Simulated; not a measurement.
Theory: DFT PBE, scalar-relativistic, plane waves, PAW. All cells share a 420 eV cutoff and Γ-centred k meshes spaced about 0.3 Å⁻¹ or finer (0.25 for metals, 2π included). No spin polarisation in the final relaxations.

All energies are static (0 K, no zero-point motion). All come from trial cells, and lower structures may exist.

Question: These unrelaxed guesses for AuCl2F are each relaxed within their symmetry. Order them by the energy at which they end, lowest first.
1.

```
Au Cl F
1.0
     4.20527    0.00000    0.00000
     0.00000    4.20527    0.00000
     0.00000    0.00000    5.43014
Au Cl F
1 2 1
Direct
  0.00000 0.00000 0.29911
  0.00000 0.50000 0.28467
  0.50000 0.00000 0.28467
  0.00000 0.00000 0.88246
```

2.

```
Au Cl F
1.0
     3.52238   -3.71727    0.00000
     3.52238    3.71727    0.00000
     0.00000    0.00000    6.64666
Au Cl F
2 4 2
Direct
  0.00000 0.00000 0.50000
  0.50000 0.50000 0.50000
  0.50723 0.49277 0.19739
  0.99277 0.00723 0.19739
  0.49277 0.50723 0.80261
  0.00723 0.99277 0.80261
  0.25000 0.75000 0.40830
  0.75000 0.25000 0.59170
```

Answer: 2 (ends in Pmmm, 0 meV/atom), 1 (ends in P4mm, 11 meV/atom).

For metals, differences of a few meV/atom aren't resolved. No dispersion correction is applied, so the spacing and binding between layers, chains or molecules are poorly described (Pmmm), and this can change margins and order among such cells. These runs have no spin–orbit coupling, which can matter for Au. A magnetic state wasn't ruled out in cells without spin, among them Pmmm. With atoms moved at random, Pmmm came back. Without a clear test, and held by symmetry: P4mm. Some candidate types were left out of the draw beforehand, so a known form may be missing.

Timing: 4 of the runs behind this (PBE cell relaxation; inputs of 4 to 8 atoms) took 18 s to 2.6 min of wall time each, on one thread of Intel Xeon 6975P-C (Granite Rapids). Launch command: `dft run input.yaml --threads 1 --pin off --max-ram 2560MiB --backend cpu --events-out ev --progress --plain --runs-dir out`. The hosts were shared, and the program was a development build.
